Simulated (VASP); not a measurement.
From an unnamed-code input to VASP: GaSb (distorted rocksalt)

Unnamed-code input

```yaml
crystal:
  lattice:
    - [0.0119, 2.82, 2.8077]
    - [2.8426, 0.0185, 2.801]
    - [2.8732, 2.8439, -0.0121]
  atoms:
    - { symbol: Ga, position: [0.9824, 0.991, 0.026] }
    - { symbol: Sb, position: [0.5042, 0.4639, 0.5194] }
kpoints:
  mp_grid: { grid: [6, 6, 6] }
hamiltonian:
  xc: pbe
scf:
  occupations: { method: fermi_dirac, width: 0.02 }
  n_extra_bands: 4
output:
  forces: true
  stress: true
  eigenvalues: true
```

Problem. Write VASP inputs for this cell and level of theory.

Solution. 

INCAR

```
ISMEAR = -1
IBRION = -1
LWAVE = .FALSE.
NELM = 120
LCHARG = .FALSE.
GGA = PE
LASPH = .TRUE.
PREC = Accurate
LREAL = .FALSE.
EDIFF = 1E-7
ENCUT = 520
ISIF = 2
NBANDS = 16
NSW = 0
SIGMA = 0.02
```

KPOINTS

```
KPOINTS created by Atomic Simulation Environment
0
Gamma
6 6 6
0 0 0
```

POSCAR

```
Ga Sb
 1.0000000000000000
     0.0119000000000000    2.8199999999999998    2.8077000000000001
     2.8426000000000000    0.0185000000000000    2.8010000000000002
     2.8732000000000002    2.8439000000000001   -0.0121000000000000
 Ga  Sb
   1   1
Cartesian
  2.9034103600000001  2.8626428999999995  5.5337608800000000
  2.8170221999999998  2.9075478100000001  2.7087414999999999
```

VASP ran with the recommended PBE PAW datasets (18 valence electrons in the cell). Other inputs would serve too.

```tsv
	unnamed code	VASP
gap between bands v and c on the k mesh	-3.52 eV (bands overlap: a metal)	-3.52 eV (bands overlap: a metal)
least direct gap on the k mesh	0.06 eV	0.06 eV
pressure	5.1 GPa	5.2 GPa
largest force	0.20 eV/Å	0.21 eV/Å
```

Datasets and cutoffs are each program's own. VASP's cell holds 18 valence electrons and the unnamed code's 28. The unnamed code's stress includes a Pulay correction; VASP's doesn't.

Timing: the PBE single point behind this (2 atoms in its input) needed 61 s on one MPI rank of Intel Xeon Platinum 8488C. Launch command: `mpirun -np 1 vasp_std`. The host was shared, so the time is rough.
